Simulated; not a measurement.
ZrS₂ placed in the structure of MoS2 (space group No. 164): a relaxation of cell and atoms (PBEsol). The starting cell was estimated from covalent radii.

```yaml
crystal:
  lattice:
    - [2.89223283, 0.0, 0.0]
    - [-1.44611642, 2.50474711, 0.0]
    - [0.0, 0.0, 19.68139932]
  atoms:
    - { symbol: Zr, position: [0.66666667, 0.33333333, 0.14883977] }
    - { symbol: Zr, position: [0.33333333, 0.66666667, 0.85116023] }
    - { symbol: S, position: [0.33333333, 0.66666667, 0.22037461] }
    - { symbol: S, position: [0.66666667, 0.33333333, 0.922749] }
    - { symbol: S, position: [0.33333333, 0.66666667, 0.077251] }
    - { symbol: S, position: [0.66666667, 0.33333333, 0.77962539] }
kpoints:
  mp_grid: { grid: [9, 9, 2] }
hamiltonian:
  xc: pbesol
scf:
  occupations: { method: fermi_dirac, width: 0.03 }
relax:
  f_tol: 0.01
  cell: {}
  max_steps: 120
```

Of the 34 recorded frames of the trajectory, 22 are shown, each with positions in Å and forces in eV/Å. The last, and any step after a large change of cell, is solved on a basis re-selected at its cell; pressure is positive in compression.

Step 1: energy 0.0 meV/atom from step 1, largest force component 10.449 eV/Å, pressure +69.95 GPa
```xyz
6
Lattice="2.8922 0.0000 0.0000 -1.4461 2.5047 0.0000 0.0000 0.0000 19.6814" Properties=species:S:1:pos:R:3:forces:R:3 pbc="T T T"
Zr    1.4461    0.8349    2.9294    0.0000    0.0000    0.0370
Zr    0.0000    1.6698   16.7520    0.0000    0.0000   -0.0370
S     0.0000    1.6698    4.3373    0.0000    0.0000   10.3929
S     1.4461    0.8349   18.1610    0.0000    0.0000   10.4489
S     0.0000    1.6698    1.5204    0.0000    0.0000  -10.4489
S     1.4461    0.8349   15.3441    0.0000    0.0000  -10.3929
```

Step 2: energy -1511.8 meV/atom from step 1, largest force component 3.186 eV/Å, pressure +29.47 GPa
```xyz
6
Lattice="3.0330 0.0000 0.0000 -1.5165 2.6266 0.0000 0.0000 0.0000 20.2008" Properties=species:S:1:pos:R:3:forces:R:3 pbc="T T T"
Zr    1.5165    0.8755    3.0069    0.0000    0.0000   -0.0551
Zr    0.0000    1.7511   17.1938    0.0000    0.0000    0.0551
S     0.0000    1.7511    4.5874    0.0000    0.0000    3.1856
S     1.5165    0.8755   18.7769    0.0000    0.0000    3.0423
S     0.0000    1.7511    1.4239    0.0000    0.0000   -3.0423
S     1.5165    0.8755   15.6133    0.0000    0.0000   -3.1856
```

Step 3: energy -1968.3 meV/atom from step 1, largest force component 1.304 eV/Å, pressure +15.48 GPa
```xyz
6
Lattice="3.1737 0.0000 0.0000 -1.5868 2.7485 0.0000 0.0000 0.0000 20.4057" Properties=species:S:1:pos:R:3:forces:R:3 pbc="T T T"
Zr    1.5868    0.9162    3.0401    0.0000    0.0000    0.0298
Zr    0.0000    1.8323   17.3656    0.0000    0.0000   -0.0298
S     0.0000    1.8323    4.6472    0.0000    0.0000    1.3039
S     1.5868    0.9162   18.9716    0.0000    0.0000    1.2277
S     0.0000    1.8323    1.4341    0.0000    0.0000   -1.2277
S     1.5868    0.9162   15.7585    0.0000    0.0000   -1.3039
```

Step 4: energy -2200.3 meV/atom from step 1, largest force component 0.426 eV/Å, pressure +7.01 GPa
```xyz
6
Lattice="3.3133 0.0000 0.0000 -1.6567 2.8694 0.0000 0.0000 0.0000 20.4553" Properties=species:S:1:pos:R:3:forces:R:3 pbc="T T T"
Zr    1.6567    0.9565    3.0542    0.0000    0.0000    0.0442
Zr    0.0000    1.9130   17.4011    0.0000    0.0000   -0.0442
S     0.0000    1.9130    4.6596    0.0000    0.0000    0.4259
S     1.6567    0.9565   19.0046    0.0000    0.0000    0.3822
S     0.0000    1.9130    1.4507    0.0000    0.0000   -0.3822
S     1.6567    0.9565   15.7956    0.0000    0.0000   -0.4259
```

Step 5: energy -2294.2 meV/atom from step 1, largest force component 0.162 eV/Å, pressure +1.84 GPa
```xyz
6
Lattice="3.4540 0.0000 0.0000 -1.7270 2.9913 0.0000 0.0000 0.0000 20.4733" Properties=species:S:1:pos:R:3:forces:R:3 pbc="T T T"
Zr    1.7270    0.9971    3.0858    0.0000    0.0000    0.0299
Zr    0.0000    1.9942   17.3875    0.0000    0.0000   -0.0299
S     0.0000    1.9942    4.6630    0.0000    0.0000    0.1620
S     1.7270    0.9971   18.9632    0.0000    0.0000    0.1607
S     0.0000    1.9942    1.5100    0.0000    0.0000   -0.1607
S     1.7270    0.9971   15.8103    0.0000    0.0000   -0.1620
```

Step 6: energy -2301.9 meV/atom from step 1, largest force component 0.042 eV/Å, pressure +0.21 GPa
```xyz
6
Lattice="3.5017 0.0000 0.0000 -1.7509 3.0326 0.0000 0.0000 0.0000 20.4257" Properties=species:S:1:pos:R:3:forces:R:3 pbc="T T T"
Zr    1.7509    1.0109    3.1244    0.0000    0.0000    0.0158
Zr    0.0000    2.0217   17.3013    0.0000    0.0000   -0.0158
S     0.0000    2.0217    4.6961    0.0000    0.0000    0.0314
S     1.7509    1.0109   18.8724    0.0000    0.0000    0.0425
S     0.0000    2.0217    1.5533    0.0000    0.0000   -0.0425
S     1.7509    1.0109   15.7296    0.0000    0.0000   -0.0314
```

Step 7: energy -2302.2 meV/atom from step 1, largest force component 0.011 eV/Å, pressure -0.03 GPa
```xyz
6
Lattice="3.5087 0.0000 0.0000 -1.7543 3.0386 0.0000 0.0000 0.0000 20.3202" Properties=species:S:1:pos:R:3:forces:R:3 pbc="T T T"
Zr    1.7543    1.0129    3.1195    0.0000    0.0000    0.0112
Zr    0.0000    2.0257   17.2006    0.0000    0.0000   -0.0112
S     0.0000    2.0257    4.6910    0.0000    0.0000    0.0026
S     1.7543    1.0129   18.7722    0.0000    0.0000    0.0077
S     0.0000    2.0257    1.5480    0.0000    0.0000   -0.0077
S     1.7543    1.0129   15.6291    0.0000    0.0000   -0.0026
```

**Question.** How does the relaxation go on, and where does it end?

**Answer.** The middle of the trajectory is left out here.
Step 8: energy -2302.8 meV/atom from step 1, largest force component 0.015 eV/Å, pressure +0.02 GPa
```xyz
6
Lattice="3.5085 0.0000 0.0000 -1.7542 3.0384 0.0000 0.0000 0.0000 19.9112" Properties=species:S:1:pos:R:3:forces:R:3 pbc="T T T"
Zr    1.7542    1.0128    3.1085    0.0000    0.0000    0.0013
Zr    0.0000    2.0256   16.8027    0.0000    0.0000   -0.0013
S     0.0000    2.0256    4.6789    0.0000    0.0000    0.0147
S     1.7542    1.0128   18.3744    0.0000    0.0000    0.0051
S     0.0000    2.0256    1.5368    0.0000    0.0000   -0.0051
S     1.7542    1.0128   15.2323    0.0000    0.0000   -0.0147
```

Step 9: energy -2303.8 meV/atom from step 1, largest force component 0.075 eV/Å, pressure +0.15 GPa
```xyz
6
Lattice="3.5101 0.0000 0.0000 -1.7551 3.0399 0.0000 0.0000 0.0000 19.1226" Properties=species:S:1:pos:R:3:forces:R:3 pbc="T T T"
Zr    1.7551    1.0133    3.1186    0.0000    0.0000   -0.0122
Zr    0.0000    2.0266   16.0040    0.0000    0.0000    0.0122
S     0.0000    2.0266    4.6842    0.0000    0.0000    0.0751
S     1.7551    1.0133   17.5724    0.0000    0.0000    0.0580
S     0.0000    2.0266    1.5502    0.0000    0.0000   -0.0580
S     1.7551    1.0133   14.4384    0.0000    0.0000   -0.0751
```

Step 10: energy -2304.4 meV/atom from step 1, largest force component 0.111 eV/Å, pressure +0.27 GPa
```xyz
6
Lattice="3.5103 0.0000 0.0000 -1.7552 3.0400 0.0000 0.0000 0.0000 18.3694" Properties=species:S:1:pos:R:3:forces:R:3 pbc="T T T"
Zr    1.7552    1.0133    3.1184    0.0000    0.0000   -0.0132
Zr    0.0000    2.0267   15.2510    0.0000    0.0000    0.0132
S     0.0000    2.0267    4.6816    0.0000    0.0000    0.1112
S     1.7552    1.0133   16.8170    0.0000    0.0000    0.0941
S     0.0000    2.0267    1.5524    0.0000    0.0000   -0.0941
S     1.7552    1.0133   13.6878    0.0000    0.0000   -0.1112
```

Step 11: energy -2305.0 meV/atom from step 1, largest force component 0.045 eV/Å, pressure +0.12 GPa
```xyz
6
Lattice="3.5096 0.0000 0.0000 -1.7548 3.0394 0.0000 0.0000 0.0000 17.9727" Properties=species:S:1:pos:R:3:forces:R:3 pbc="T T T"
Zr    1.7548    1.0131    3.1319    0.0000    0.0000   -0.0087
Zr    0.0000    2.0262   14.8408    0.0000    0.0000    0.0087
S     0.0000    2.0262    4.6998    0.0000    0.0000    0.0446
S     1.7548    1.0131   16.4109    0.0000    0.0000    0.0353
S     0.0000    2.0262    1.5618    0.0000    0.0000   -0.0353
S     1.7548    1.0131   13.2728    0.0000    0.0000   -0.0446
```

Step 24: energy -2311.8 meV/atom from step 1, largest force component 0.156 eV/Å, pressure +0.35 GPa
```xyz
6
Lattice="3.5159 0.0000 0.0000 -1.7580 3.0449 0.0000 0.0000 0.0000 12.8180" Properties=species:S:1:pos:R:3:forces:R:3 pbc="T T T"
Zr    1.7580    1.0150    3.1358    0.0000    0.0000   -0.0226
Zr    0.0000    2.0299    9.6822    0.0000    0.0000    0.0226
S     0.0000    2.0299    4.6955    0.0000    0.0000    0.1563
S     1.7580    1.0150   11.2458    0.0000    0.0000    0.1105
S     0.0000    2.0299    1.5722    0.0000    0.0000   -0.1105
S     1.7580    1.0150    8.1225    0.0000    0.0000   -0.1563
```

Step 25 (rejected): energy -2309.7 meV/atom from step 1, largest force component 0.459 eV/Å, pressure -1.13 GPa
```xyz
6
Lattice="3.5171 0.0000 0.0000 -1.7586 3.0459 0.0000 0.0000 0.0000 12.6489" Properties=species:S:1:pos:R:3:forces:R:3 pbc="T T T"
Zr    1.7586    1.0153    3.1489    0.0000    0.0000    0.4178
Zr    0.0000    2.0306    9.5001    0.0000    0.0000   -0.4178
S     0.0000    2.0306    4.7605    0.0000    0.0000   -0.4594
S     1.7586    1.0153   11.0613    0.0000    0.0000   -0.0398
S     0.0000    2.0306    1.5877    0.0000    0.0000    0.0398
S     1.7586    1.0153    7.8884    0.0000    0.0000    0.4594
```

Step 26: energy -2312.8 meV/atom from step 1, largest force component 0.029 eV/Å, pressure +0.08 GPa
```xyz
6
Lattice="3.5138 0.0000 0.0000 -1.7569 3.0430 0.0000 0.0000 0.0000 12.6572" Properties=species:S:1:pos:R:3:forces:R:3 pbc="T T T"
Zr    1.7569    1.0143    3.1286    0.0000    0.0000    0.0218
Zr    0.0000    2.0287    9.5286    0.0000    0.0000   -0.0218
S     0.0000    2.0287    4.6982    0.0000    0.0000    0.0254
S     1.7569    1.0143   11.0964    0.0000    0.0000    0.0290
S     0.0000    2.0287    1.5608    0.0000    0.0000   -0.0290
S     1.7569    1.0143    7.9589    0.0000    0.0000   -0.0254
```

Step 27: energy -2313.0 meV/atom from step 1, largest force component 0.035 eV/Å, pressure +0.15 GPa
```xyz
6
Lattice="3.5146 0.0000 0.0000 -1.7573 3.0437 0.0000 0.0000 0.0000 12.4776" Properties=species:S:1:pos:R:3:forces:R:3 pbc="T T T"
Zr    1.7573    1.0146    3.1261    0.0000    0.0000   -0.0144
Zr    0.0000    2.0292    9.3515    0.0000    0.0000    0.0144
S     0.0000    2.0292    4.6928    0.0000    0.0000    0.0350
S     1.7573    1.0146   10.9196    0.0000    0.0000    0.0252
S     0.0000    2.0292    1.5580    0.0000    0.0000   -0.0252
S     1.7573    1.0146    7.7849    0.0000    0.0000   -0.0350
```

Step 28 (rejected): energy -2302.9 meV/atom from step 1, largest force component 0.892 eV/Å, pressure -1.33 GPa
```xyz
6
Lattice="3.5263 0.0000 0.0000 -1.7632 3.0539 0.0000 0.0000 0.0000 12.7737" Properties=species:S:1:pos:R:3:forces:R:3 pbc="T T T"
Zr    1.7632    1.0180    3.2092    0.0000    0.0000   -0.8922
Zr    0.0000    2.0359    9.5645    0.0000    0.0000    0.8922
S     0.0000    2.0359    4.7367    0.0000    0.0000    0.2404
S     1.7632    1.0180   11.2014    0.0000    0.0000   -0.6592
S     0.0000    2.0359    1.5722    0.0000    0.0000    0.6592
S     1.7632    1.0180    8.0369    0.0000    0.0000   -0.2404
```

Step 29: energy -2313.0 meV/atom from step 1, largest force component 0.002 eV/Å, pressure 0.00 GPa
```xyz
6
Lattice="3.5146 0.0000 0.0000 -1.7573 3.0437 0.0000 0.0000 0.0000 12.5205" Properties=species:S:1:pos:R:3:forces:R:3 pbc="T T T"
Zr    1.7573    1.0146    3.1325    0.0000    0.0000   -0.0006
Zr    0.0000    2.0292    9.3880    0.0000    0.0000    0.0006
S     0.0000    2.0292    4.7022    0.0000    0.0000   -0.0018
S     1.7573    1.0146   10.9577    0.0000    0.0000   -0.0007
S     0.0000    2.0292    1.5628    0.0000    0.0000    0.0007
S     1.7573    1.0146    7.8183    0.0000    0.0000    0.0018
```

Step 30: energy -2321.8 meV/atom from step 1, largest force component 0.008 eV/Å, pressure +0.41 GPa
```xyz
6
Lattice="3.5146 0.0000 0.0000 -1.7573 3.0437 0.0000 0.0000 0.0000 12.5205" Properties=species:S:1:pos:R:3:forces:R:3 pbc="T T T"
Zr    1.7573    1.0146    3.1325    0.0000    0.0000   -0.0006
Zr    0.0000    2.0292    9.3880    0.0000    0.0000    0.0006
S     0.0000    2.0292    4.7022    0.0000    0.0000   -0.0077
S     1.7573    1.0146   10.9577    0.0000    0.0000   -0.0066
S     0.0000    2.0292    1.5628    0.0000    0.0000    0.0066
S     1.7573    1.0146    7.8183    0.0000    0.0000    0.0077
```

Step 31: energy -2322.1 meV/atom from step 1, largest force component 0.001 eV/Å, pressure +0.06 GPa
```xyz
6
Lattice="3.5255 0.0000 0.0000 -1.7627 3.0532 0.0000 0.0000 0.0000 12.4801" Properties=species:S:1:pos:R:3:forces:R:3 pbc="T T T"
Zr    1.7627    1.0177    3.1205    0.0000    0.0000   -0.0002
Zr    0.0000    2.0354    9.3596    0.0000    0.0000    0.0002
S     0.0000    2.0354    4.6864    0.0000    0.0000    0.0008
S     1.7627    1.0177   10.9255    0.0000    0.0000    0.0009
S     0.0000    2.0354    1.5546    0.0000    0.0000   -0.0009
S     1.7627    1.0177    7.7937    0.0000    0.0000   -0.0008
```

Step 32: energy -2322.1 meV/atom from step 1, largest force component 0.000 eV/Å, pressure -0.01 GPa
```xyz
6
Lattice="3.5278 0.0000 0.0000 -1.7639 3.0552 0.0000 0.0000 0.0000 12.4353" Properties=species:S:1:pos:R:3:forces:R:3 pbc="T T T"
Zr    1.7639    1.0184    3.1091    0.0000    0.0000    0.0000
Zr    0.0000    2.0368    9.3262    0.0000    0.0000    0.0000
S     0.0000    2.0368    4.6741    0.0000    0.0000   -0.0001
S     1.7639    1.0184   10.8912    0.0000    0.0000    0.0001
S     0.0000    2.0368    1.5441    0.0000    0.0000   -0.0001
S     1.7639    1.0184    7.7612    0.0000    0.0000    0.0001
```

Step 33: energy -2322.2 meV/atom from step 1, largest force component 0.001 eV/Å, pressure -0.01 GPa
```xyz
6
Lattice="3.5284 0.0000 0.0000 -1.7642 3.0557 0.0000 0.0000 0.0000 12.3931" Properties=species:S:1:pos:R:3:forces:R:3 pbc="T T T"
Zr    1.7642    1.0186    3.0989    0.0000    0.0000   -0.0007
Zr    0.0000    2.0372    9.2942    0.0000    0.0000    0.0007
S     0.0000    2.0372    4.6634    0.0000    0.0000    0.0000
S     1.7642    1.0186   10.8587    0.0000    0.0000   -0.0001
S     0.0000    2.0372    1.5344    0.0000    0.0000    0.0001
S     1.7642    1.0186    7.7297    0.0000    0.0000    0.0000
```

Step 34: energy -2322.1 meV/atom from step 1, largest force component 0.001 eV/Å, pressure -0.01 GPa
```xyz
6
Lattice="3.5284 0.0000 0.0000 -1.7642 3.0557 0.0000 0.0000 0.0000 12.3931" Properties=species:S:1:pos:R:3:forces:R:3 pbc="T T T"
Zr    1.7642    1.0186    3.0989    0.0000    0.0000   -0.0007
Zr    0.0000    2.0372    9.2942    0.0000    0.0000    0.0007
S     0.0000    2.0372    4.6634    0.0000    0.0000    0.0000
S     1.7642    1.0186   10.8587    0.0000    0.0000   -0.0001
S     0.0000    2.0372    1.5344    0.0000    0.0000    0.0001
S     1.7642    1.0186    7.7297    0.0000    0.0000    0.0000
```

In 32 steps the volume changed by -6.3 %; between the first SCF and the last, each on a basis chosen for its cell, the energy fell by 2322 meV an atom. Final cell: space group P6_3/mmc (No. 194), hexagonal; conventional cell a = 3.528 Å, c = 12.393 Å, 22.27 Å³ an atom. Around Zr lie 6 S at 2.57 Å; around S lie 3 Zr at 2.57 Å.

Command: `dft run input.yaml --threads 2 --pin off --max-ram 2211MiB --backend cpu --events-out ev --progress --plain --runs-dir out`. It took 110 s on 2 threads of Arm Neoverse V2, with other jobs on the host; peak host memory 0.44 GiB.

The structure was generated, not taken from experiment, and needn't be the ground state; spin polarisation is off.
